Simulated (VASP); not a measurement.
## VASP 6.6.1 run: CsI

INCAR

```
PREC = Low
NBANDS = 32
LCHARG = .FALSE.
NELECT = 16.1
LREAL = .FALSE.
ENCUT = 520
EDIFF = 1E-7
NSW = 0
GGA = PE
SIGMA = 0.02
NELM = 93
ISMEAR = -1
IBRION = -1
ISIF = 2
LASPH = .TRUE.
LWAVE = .FALSE.
```

KPOINTS

```
KPOINTS created by Atomic Simulation Environment
0
Gamma
6 6 6
0 0 0
```

POSCAR

```
Cs I
 1.0000000000000000
     0.0000000000000000    3.9126768555000000    3.9126768555000000
     3.9126768555000000    0.0000000000000000    3.9126768555000000
     3.9126768555000000    3.9126768555000000    0.0000000000000000
 Cs  I
   1   1
Cartesian
  0.0000000000000000  0.0000000000000000  0.0000000000000000
  3.9126768555000000  3.9126768555000000  3.9126768555000000
```

The recommended PBE PAW datasets give the neutral cell 16 valence electrons.

Command

```
mpirun -np 1 vasp_std
```

OSZICAR

```
N       E                     dE             d eps       ncg     rms          rms(c)
DAV:   1     0.807928337518E+02    0.80793E+02   -0.52686E+03  1024   0.402E+02
DAV:   2     0.173715379570E+01   -0.79056E+02   -0.71576E+02  1280   0.854E+01
DAV:   3    -0.524392438639E+01   -0.69811E+01   -0.69152E+01  1328   0.251E+01
DAV:   4    -0.533445944396E+01   -0.90535E-01   -0.90517E-01  1256   0.310E+00
DAV:   5    -0.533502604049E+01   -0.56660E-03   -0.56659E-03  1312   0.214E-01    0.200E+00
DAV:   6    -0.516325814366E+01    0.17177E+00   -0.44419E-02  1184   0.755E-01    0.125E+00
DAV:   7    -0.514593802107E+01    0.17320E-01   -0.60131E-02  1264   0.690E-01    0.688E-01
DAV:   8    -0.515596765443E+01   -0.10030E-01   -0.11202E-02  1152   0.305E-01    0.120E-01
DAV:   9    -0.515578936002E+01    0.17829E-03   -0.25068E-04  1248   0.546E-02    0.427E-02
DAV:  10    -0.515610200319E+01   -0.31264E-03   -0.33006E-04  1136   0.498E-02    0.867E-03
DAV:  11    -0.515610780642E+01   -0.58032E-05   -0.55514E-06  1336   0.743E-03    0.628E-03
DAV:  12    -0.515611452843E+01   -0.67220E-05   -0.74240E-06  1168   0.814E-03    0.326E-03
DAV:  13    -0.515611462832E+01   -0.99894E-07   -0.31581E-07  1288   0.186E-03
   1 F= -.51561146E+01 E0= -.51554195E+01  d E =-.139023E-02
```

From OUTCAR

```
k-points           NKPTS =     16   k-points in BZ     NKDIM =     16   number of bands    NBANDS=     32

   NELECT =      16.1000    total number of electrons

   dimension x,y,z NGX =    32 NGY =   32 NGZ =   32
   dimension x,y,z NGXF=    32 NGYF=   32 NGZF=   32

  energy-cutoff  :      520.00
  volume of cell :      119.80
      direct lattice vectors                 reciprocal lattice vectors
     0.000000000  3.912676855  3.912676855    -0.127789751  0.127789751  0.127789751
     3.912676855  0.000000000  3.912676855     0.127789751 -0.127789751  0.127789751
     3.912676855  3.912676855  0.000000000     0.127789751  0.127789751 -0.127789751

 k-points in reciprocal lattice and weights: KPOINTS created by Atomic Simulation Env
   0.00000000  0.00000000  0.00000000       0.005
   0.16666667  0.00000000  0.00000000       0.037
   0.33333333  0.00000000  0.00000000       0.037
   0.50000000  0.00000000  0.00000000       0.019
   0.16666667  0.16666667  0.00000000       0.028
   0.33333333  0.16666667  0.00000000       0.111
   0.50000000  0.16666667  0.00000000       0.111
  -0.33333333  0.16666667  0.00000000       0.111
   ...

 E-fermi :   3.5393

 k-point     1 :       0.0000    0.0000    0.0000
  band No.  band energies     occupation
      1     -20.7762      2.00000
      2     -11.0041      2.00000
      3      -7.5726      2.00000
      4      -7.5725      2.00000
      5      -7.5725      2.00000
      6      -0.8184      2.00000
      7      -0.8184      2.00000
      8      -0.8184      2.00000
      9       2.9738      2.00000
     10       4.8116      0.00000
     11       4.8116      0.00000
     12       4.8116      0.00000
     13       5.3831      0.00000
     14       5.3831      0.00000
     15       7.8152      0.00000
     16      11.6435      0.00000
     17      11.6435      0.00000
     18      11.6435      0.00000
     19      12.1948      0.00000
     20      12.1950      0.00000
     21      12.1950      0.00000
     22      14.1743      0.00000
     23      14.1743      0.00000
     24      14.7077      0.00000
     25      14.7078      0.00000
     26      14.7078      0.00000
     27      15.2896      0.00000
     28      16.0473      0.00000
     29      16.0473      0.00000
     30      16.0475      0.00000
     31      17.2128      0.00000
     32      17.2128      0.00000

 ...

  Total        0.7729763      0.7729763      0.7729763     -0.0000000     -0.0000000      0.0000000
  in kB       10.3377214     10.3377214     10.3377214     -0.0000000     -0.0000000      0.0000000
  external PRESSURE =      10.3377214 kB  Pullay stress =       0.0000000 kB

 POSITION                                       TOTAL-FORCE (eV/Angst)
 -----------------------------------------------------------------------------------
      0.00000      0.00000      0.00000        -0.000000      0.000000     -0.000000
      3.91268      3.91268      3.91268         0.000000     -0.000000      0.000000
 -----------------------------------------------------------------------------------
    total drift:                                0.000000      0.000000      0.000000

  FREE ENERGIE OF THE ION-ELECTRON SYSTEM (eV)
  ---------------------------------------------------
  free  energy   TOTEN  =        -5.1561146283 eV

  energy  without entropy=       -5.1547244010  energy(sigma->0) =       -5.15541951
```

It converged. Results: pressure 1.0 GPa.

The cell is charged and sits in a uniform background.

On sound settings PBE gives a gap of 3.88 eV on its mesh and a pressure of 0.1 GPa for the intended cell.

The run took about 20 s on one core of a shared host (Intel Xeon Platinum 8488C) and held 0.16 GiB at most.
